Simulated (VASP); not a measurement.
# BaFeO3 (P6_3/mmc) in VASP: single point with r2SCAN

Aim: the single point of BaFeO3 with r2SCAN.

Program: VASP 6.6.1. These are calculated values, not measurements. Logs are shortened: lines on timing, memory, paths and dates and some standing lists are left out, and cuts for length are marked.

## 1. The crystal as given

The structure is hexagonal, space group P6_3/mmc (No. 194). The conventional cell has a = 5.739 Å, b = 5.739 Å, c = 4.822 Å, α = 90.00°, β = 90.00°, γ = 120.00°. Ba (site symmetry -6m2) has 12 O at 2.88 to 3.04 Å as nearest neighbours. Fe (site symmetry -3m) is surrounded by 6 O at 1.90 Å. Around O (site symmetry mm2) lie 2 Fe at 1.90 Å.

The cell was built by a generator and needn't be a form met in nature.

## 2. Single point, r2SCAN, collinear spin, ferromagnetic start

File INCAR:

```
SYSTEM = BaFeO3
PREC     = Accurate       ! precision mode
ENCUT    = 520            ! plane-wave cutoff, eV
EDIFF    = 1E-6           ! SCF threshold, eV
ISMEAR   = 0              ! smearing method
SIGMA    = 0.1            ! smearing width, eV
LREAL    = .False.        ! projectors in reciprocal space
LASPH    = .True.         ! aspherical terms in the spheres
NELM     = 150            ! most SCF steps
ALGO     = Normal         ! electronic algorithm
ISIF     = 2              ! what is computed and relaxed
LWAVE    = .False.        ! write WAVECAR
LCHARG   = .False.        ! write CHGCAR
ISPIN    = 2              ! spin polarisation
MAGMOM   = 0.01 0.01 1.69 1.69 0.07 0.07 0.07 0.07 0.07 0.07 ! initial moments
LORBIT   = 11             ! projections on sites
LMAXMIX  = 4              ! l up to which the mixer works
METAGGA  = R2SCAN         ! meta-GGA
LMIXTAU  = .True.       
KPAR     = 4
```

File KPOINTS:

```
Automatic mesh
0
Gamma
  6 6 6
  0 0 0
```

File POSCAR:

```
BaFeO3
1.0
    5.7394610000      0.0000000000      0.0000000000
   -2.8697300000      4.9705190000      0.0000000000
    0.0000000000      0.0000000000      4.8220700000
Ba Fe O
2 2 6
Direct
    0.6666670000      0.3333330000      0.7500000000
    0.3333330000      0.6666670000      0.2500000000
    0.0000000000      0.0000000000      0.0000000000
    0.0000000000      0.0000000000      0.5000000000
    0.8523050000      0.1476950000      0.2500000000
    0.1476950000      0.8523050000      0.7500000000
    0.8523050000      0.7046110000      0.2500000000
    0.1476950000      0.2953890000      0.7500000000
    0.2953890000      0.1476950000      0.2500000000
    0.7046110000      0.8523050000      0.7500000000
```

Potentials or basis: VASP PAW PBE potentials, release 64 (Ba_sv, Fe, O).

On the command line:

```bash
> cat potpaw_PBE.64/Ba_sv/POTCAR potpaw_PBE.64/Fe/POTCAR potpaw_PBE.64/O/POTCAR > POTCAR
> mpirun -np 4 vasp_std > vasp.out
```

OUTCAR:

```text
SYSTEM = BaFeO3
   PREC = Accurate
   ENCUT = 520
   EDIFF = 1E-6
   ISMEAR = 0
   LREAL = .False.
   LASPH = .True.
   NELM = 150
   ISIF = 2
   ISPIN = 2
   LORBIT = 11
   METAGGA = R2SCAN

 ion  position               nearest neighbor table
   1  0.667  0.333  0.750-  10 2.88  10 2.88   8 2.88   8 2.88   6 2.88   6 2.88   5 3.04   5 3.04
                             7 3.04   7 3.04   9 3.04   9 3.04   3 3.53   4 3.53   3 3.53   4 3.53
   2  0.333  0.667  0.250-   9 2.88   9 2.88   7 2.88   7 2.88   5 2.88   5 2.88   6 3.04   6 3.04
                             8 3.04   8 3.04  10 3.04  10 3.04   3 3.53   4 3.53   3 3.53   4 3.53
   3  0.000  0.000  0.000-   7 1.90   8 1.90   9 1.90  10 1.90   5 1.90   6 1.90   4 2.41   4 2.41
                             1 3.53   2 3.53   2 3.53   1 3.53   1 3.53   2 3.53
   4  0.000  0.000  0.500-   7 1.90   8 1.90   9 1.90  10 1.90   5 1.90   6 1.90   3 2.41   3 2.41
                             1 3.53   2 3.53   2 3.53   1 3.53   1 3.53   2 3.53
   5  0.852  0.148  0.250-   3 1.90   4 1.90   2 2.88   2 2.88   1 3.04   1 3.04
   6  0.148  0.852  0.750-   3 1.90   4 1.90   1 2.88   1 2.88   2 3.04   2 3.04
   7  0.852  0.705  0.250-   3 1.90   4 1.90   2 2.88   2 2.88   1 3.04   1 3.04
   8  0.148  0.295  0.750-   3 1.90   4 1.90   1 2.88   1 2.88   2 3.04   2 3.04
   9  0.295  0.148  0.250-   3 1.90   4 1.90   2 2.88   2 2.88   1 3.04   1 3.04
  10  0.705  0.852  0.750-   3 1.90   4 1.90   1 2.88   1 2.88   2 3.04   2 3.04

  LATTYP: Found a hexagonal cell.
 ALAT       =     5.7394610000
 C/A-ratio  =     0.8401607747

  Lattice vectors:

 A1 = (   5.7394610000,   0.0000000000,   0.0000000000)
 A2 = (  -2.8697300000,   4.9705190000,   0.0000000000)
 A3 = (   0.0000000000,   0.0000000000,   4.8220700000)

Analysis of symmetry for initial positions (statically):
=====================================================================
 Subroutine PRICEL returns:
 Original cell was already a primitive cell.

 Routine SETGRP: Setting up the symmetry group for a
 hexagonal supercell.

 Subroutine GETGRP returns: Found 24 space group operations
 (whereof 12 operations were pure point group operations)
 out of a pool of 24 trial point group operations.

The static configuration has the point symmetry D_3d.
 The point group associated with its full space group is D_6h.

Analysis of symmetry for dynamics (positions and initial velocities):
=====================================================================
 Subroutine PRICEL returns:
 Original cell was already a primitive cell.

 Routine SETGRP: Setting up the symmetry group for a
 hexagonal supercell.

 Subroutine GETGRP returns: Found 24 space group operations
 (whereof 12 operations were pure point group operations)
 out of a pool of 24 trial point group operations.

The dynamic configuration has the point symmetry D_3d.
[... 182 lines left out ...]

 val. band max:        3.2346936181   @ k =   0.0000   0.0000   0.3333
 cond. band min:       3.2432340827   @ k =   0.1667   0.0000   0.3333
 fundamental gap:      0.0085404645
 Fermi energy:         3.2412946096

 spin component 1

 k-point     1 :       0.0000    0.0000    0.0000
  band No.  band energies     occupation
      1     -24.3201      1.00000
      2     -24.1544      1.00000
      3     -17.0058      1.00000
      4     -15.8835      1.00000
      5     -15.7200      1.00000
      6     -15.7199      1.00000
[... 1141 lines left out ...]
     44       8.8509      0.00000
     45       8.8536      0.00000

 [... further k-points ...]

 spin component 2

 k-point     1 :       0.0000    0.0000    0.0000
  band No.  band energies     occupation
      1     -24.3143      1.00000
      2     -24.1498      1.00000
      3     -16.8785      1.00000
      4     -15.7448      1.00000
      5     -15.5712      1.00000
      6     -15.5712      1.00000
[... 1141 lines left out ...]
     44       8.9458      0.00000
     45       8.9474      0.00000

 [... further k-points ...]
[... 5 lines left out ...]
  --------------------------------------------------------------------------------------
  -------------------------------------------------------------------------------------
  Total       -3.0918799     -3.0918798     -3.5928699     -0.0000003      0.0000000      0.0000000
  in kB      -36.0103080    -36.0103075    -41.8452067     -0.0000036      0.0000000      0.0000000
  external PRESSURE =     -37.9552741 kB  Pullay stress =       0.0000000 kB

 VOLUME and BASIS-vectors are now :
 -----------------------------------------------------------------------------
  energy-cutoff  :      520.00
  volume of cell :      137.56
      direct lattice vectors                 reciprocal lattice vectors
     5.739461000  0.000000000  0.000000000     0.174232389  0.100593100  0.000000000
    -2.869730000  4.970519000  0.000000000     0.000000000  0.201186234  0.000000000
     0.000000000  0.000000000  4.822070000     0.000000000  0.000000000  0.207379818

 POSITION                                       TOTAL-FORCE (eV/Angst)
 -----------------------------------------------------------------------------------
      2.86973      1.65684      3.61655         0.000000      0.000000      0.000000
     -0.00000      3.31368      1.20552         0.000000      0.000000      0.000000
      0.00000      0.00000      0.00000         0.000000      0.000000      0.000000
      0.00000      0.00000      2.41104         0.000000      0.000000      0.000000
      4.46793      0.73412      1.20552         0.353020     -0.203816      0.000000
     -1.59820      4.23640      3.61655        -0.353020      0.203816      0.000000
      2.86973      3.50228      1.20552         0.000000      0.407632      0.000000
      0.00000      1.46824      3.61655        -0.000000     -0.407632     -0.000000
      1.27153      0.73412      1.20552        -0.353020     -0.203816     -0.000000
      1.59820      4.23640      3.61655         0.353020      0.203816      0.000000
 -----------------------------------------------------------------------------------
    total drift:                               -0.003912      0.002258     -0.000000

  FREE ENERGIE OF THE ION-ELECTRON SYSTEM (eV)
  ---------------------------------------------------
  free  energy   TOTEN  =      -139.2518962377 eV

  energy  without entropy=     -139.2310625557  energy(sigma->0) =     -139.24147940

 total charge

# of ion       s       p       d       tot
------------------------------------------
    1        2.006   5.643   0.206   7.856
    2        2.006   5.643   0.206   7.856
    3        0.469   0.804   6.162   7.435
    4        0.469   0.804   6.162   7.435
    5        1.575   3.428   0.000   5.002
    6        1.575   3.428   0.000   5.002
    7        1.575   3.428   0.000   5.002
    8        1.575   3.428   0.000   5.002
    9        1.575   3.428   0.000   5.002
   10        1.575   3.428   0.000   5.002
--------------------------------------------------
tot         14.399  33.461  12.738  60.597

 magnetization (x)

# of ion       s       p       d       tot
------------------------------------------
    1        0.001   0.003   0.001   0.004
    2        0.001   0.003   0.001   0.004
    3        0.011   0.016   1.716   1.744
    4        0.011   0.016   1.716   1.744
    5        0.002   0.065   0.000   0.068
    6        0.002   0.065   0.000   0.068
    7        0.002   0.065   0.000   0.068
    8        0.002   0.065   0.000   0.068
    9        0.002   0.065   0.000   0.068
   10        0.002   0.065   0.000   0.068
--------------------------------------------------
tot          0.037   0.431   3.433   3.902
```

OSZICAR:

```text
N       E                     dE             d eps       ncg     rms          rms(c)
DAV:   1     0.786053621332E+03    0.78605E+03   -0.34245E+04  5040   0.167E+03
DAV:   2    -0.369594372657E+02   -0.82301E+03   -0.76820E+03  5366   0.443E+02
DAV:   3    -0.173240872047E+03   -0.13628E+03   -0.13258E+03  6549   0.199E+02
[... 10 lines left out ...]
DAV:  14    -0.139251688231E+03   -0.77539E-03   -0.10008E-03  6859   0.432E-01    0.115E-01
DAV:  15    -0.139251873973E+03   -0.18574E-03   -0.18626E-04  6813   0.936E-02    0.452E-02
DAV:  16    -0.139251891901E+03   -0.17928E-04   -0.31481E-05  7912   0.489E-02    0.224E-02
DAV:  17    -0.139251894749E+03   -0.28478E-05   -0.10178E-05  5948   0.392E-02    0.137E-02
DAV:  18    -0.139251896295E+03   -0.15462E-05   -0.12127E-05  6048   0.297E-02    0.701E-03
DAV:  19    -0.139251896238E+03    0.57307E-07   -0.23318E-06  3719   0.121E-02
   1 F= -.13925190E+03 E0= -.13924148E+03  d E =-.208337E-01  mag=     3.9999
```

stdout:

```text
POSCAR found type information on POSCAR BaFeO
 POSCAR found :  3 types and      10 ions
 scaLAPACK will be used
 -----------------------------------------------------------------------------
|                                                                             |
|                                                                             |
|     You enforced a specific xc type in the INCAR file but a different       |
|     I HOPE YOU KNOW WHAT YOU ARE DOING!                                     |
|                                                                             |
 -----------------------------------------------------------------------------

 LDA part: xc-table for (None), standard interpolation
 POSCAR, INCAR and KPOINTS ok, starting setup
 FFT: planning ... GRIDC
 FFT: planning ... GRID_SOFT
 FFT: planning ... GRID
 WAVECAR not read
 entering main loop
```

It took 4.5 min on 4 MPI ranks of Intel Xeon Platinum 8488C (Sapphire Rapids), shared host; peak memory 0.56 GiB.

What came out:

| Quantity | Value |
| --- | --- |
| Free energy | -139.2519 eV |
| Pressure | -3.8 GPa |
| Largest force | 0.408 eV/Å |
| Band gap on the k mesh | none (metal or under the smearing width) |
| Net moment | 4.00 μB per cell |
| Site moments | Ba +0.00; Fe +1.74; O +0.07 μB |
| Valence electrons inside the program's atomic spheres | Ba 7.86; Fe 7.43; O 5.00 |

Forces on the atoms (eV/Å):
```
Ba   0.000  0.000  0.000
Ba   0.000  0.000  0.000
Fe   0.000  0.000  0.000
Fe   0.000  0.000  0.000
O    0.353 -0.204  0.000
O   -0.353  0.204  0.000
O    0.000  0.408  0.000
O    0.000 -0.408  0.000
O   -0.353 -0.204  0.000
O    0.353  0.204  0.000
```

Caveat: the PAW data sets were made with another functional, which shifts forces and pressure a little; semilocal functionals often make such compounds metallic where correlation or magnetic order opens a gap, which also shifts bond lengths; only a ferromagnetic start was run, and an antiferromagnetic order may lie lower in energy. The run has no spin-orbit coupling, so splittings on Ba are missing.
